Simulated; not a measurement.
**Strain and the gap of ZnSe (zincblende)**

ZnSe built on the zincblende prototype, relaxed with r2SCAN. It is cubic, F-43m (No. 216); a = 5.665 Å in the conventional setting, 22.72 Å³ an atom. Zn is surrounded by 4 Se at 2.45 Å; Se is surrounded by 4 Zn at 2.45 Å.

The axes x, y and z are those of this cell:
```xyz
2
Lattice="0.0000 2.8324 2.8324 2.8324 0.0000 2.8324 2.8324 2.8324 0.0000" Properties=species:S:1:pos:R:3 pbc="T T T"
Zn    0.0000    0.0000    0.0000
Se    1.4162    1.4162    1.4162
```

Unstrained: The PBE gap is direct at Γ: 1.294 eV. r2SCAN gives a direct gap of 1.869 eV at Γ. With HSE06 the gap is 2.422 eV and direct, at Γ. Meshes: PBE 8×8×8, r2SCAN 8×8×8, HSE06 6×6×6. Strains are changes of length per length, and xy shears are angles. After each strain the atoms were relaxed again with r2SCAN within the symmetry that the strain leaves, so tilts or polar shifts that break it weren't tested; points keep the names that they have in the unstrained zone. Spin-unpolarised throughout; all numbers are computed.

Changes of the least gap in eV (an overlap counts as a negative gap):
```csv
strain,volume change (%),space group,PBE,r2SCAN,HSE06,"energy rise, r2SCAN (meV/atom)"
uniaxial -1.06 % along z,-1.1,I-4m2,+0.017,+0.019,+0.021,0.8
uniaxial -1.98 % along x,-2.0,I-4m2,+0.032,+0.037,+0.040,2.6
"xy shear, engineering strain (angle) +3.86 %",0.0,Imm2,-0.129,-0.136,-0.141,4.4
```

Uniaxial -1.06 % along z, other directions held. HSE06: the gap goes from 2.422 to 2.443 eV (+0.021 eV); with r2SCAN the top three valence levels at Γ, degenerate before, become 1+2 from the top over 40 meV. Stress change with r2SCAN, compression positive: xx +0.58, yy +0.58, zz +0.97 GPa.

Uniaxial -1.98 % along x, other directions held. HSE06: the gap goes from 2.422 to 2.462 eV (+0.040 eV); with r2SCAN the top three valence levels at Γ, degenerate before, become 1+2 from the top over 74 meV. Stress change with r2SCAN, compression positive: xx +1.83, yy +1.12, zz +1.12 GPa.

Xy shear, engineering strain (angle) +3.86 %. HSE06: the gap goes from 2.422 to 2.281 eV (-0.141 eV); with r2SCAN the top three valence levels at Γ, degenerate before, become 1+1+1 from the top over 229 meV. Stress change with r2SCAN, compression positive: xx +0.03, yy +0.03, zz -0.01, xy -1.61 GPa.

The runs are scalar-relativistic, without spin-orbit coupling.

The meshes of the hybrids are coarse, so their gaps aren't converged to the digits shown.

The splittings at Γ are without spin-orbit coupling, which regroups them where it is of like size or larger.

Wall times with 2 atoms in the input: PBE single point (4 runs), 1.8 to 2.5 s each; r2SCAN single point (4 runs), 3.7 to 6.7 s each; HSE06 single point (4 runs), 41 to 90 s each. They ran on 4 threads of Intel Xeon at 2.5 GHz (Skylake/Cascade Lake), where recorded. Launch command of the longest: `dft run input.yaml --threads 4 --pin off --max-ram 4608MiB --backend cpu --events-out ev --progress --plain --runs-dir out`. This isn't a like-for-like benchmark. Some hosts were shared, so the times are rough. The program was a development build.
